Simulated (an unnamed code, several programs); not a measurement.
An ordered 4-atom cell of MgHgSe2 on the zincblende lattice (R3m), relaxed with PBE in the unnamed code (plane waves, PAW): the symmetry is R3m (No. 160, trigonal); a = 4.348 Å, c = 21.052 Å in the conventional setting, 28.72 Å³ an atom. Around Mg lie 4 Se at 2.61–2.62 Å; around Hg lie 4 Se at 2.69–2.70 Å; around Se lie 3 Mg at 2.62 Å and 1 Hg at 2.70 Å; around Se lie 1 Mg at 2.61 Å and 3 Hg at 2.69 Å. The cell was then scaled with its shape and fractional coordinates held, which makes it stiffer than a relaxed compression. Values at 0 K without nuclear motion; spin polarisation is off, and the phase may be a hypothetical one.

```tsv
V (Å³/atom)	E (meV/atom)
26.999	16.17
27.860	3.87
28.722	0.00
30.445	12.53
```

(1) Pass a cubic E = c₀ + c₁u + c₂u² + c₃u³, with u = V − 28.506 Å³, through these points.

(2) Where is the minimum, and what bulk modulus follows?

(3) Predict the energy and the pressure at the withheld volume, 29.584 Å³.

Answers

(1) c₀ = 0.25, c₁ = -2.212, c₂ = 5.047, c₃ = -0.3295 (meV and Å³).

(2) dE/du = 0 at u = +0.224, so V₀ = 28.73 Å³. B = V₀ d²E/dV² = 28.73 × (2c₂ + 6c₃u) = 28.73 × 9.651 = 277 meV/Å³, and 1 meV/Å³ is 0.16022 GPa: 44 GPa. A third-order Birch-Murnaghan fit to all five points gives 28.73 Å³ and 44 GPa.

(3) With u = +1.078: E ≈ 3.32 meV and P = −dE/dV ≈ -1.20 GPa. The run gives 3.26 meV and, from its stress, -1.20 GPa.

Run times: 5 of the runs behind this (PBE single point; inputs of 4 atoms) needed 4.9 to 5.7 s of wall time each (median 5.4 s), on 2 threads of Arm Neoverse V2. Launch command: `dft run input.yaml --threads 2 --pin off --max-ram 2764MiB --backend cpu --events-out ev --progress --plain --runs-dir out`. The hosts were shared, so the times are rough. The unnamed code was a development build.
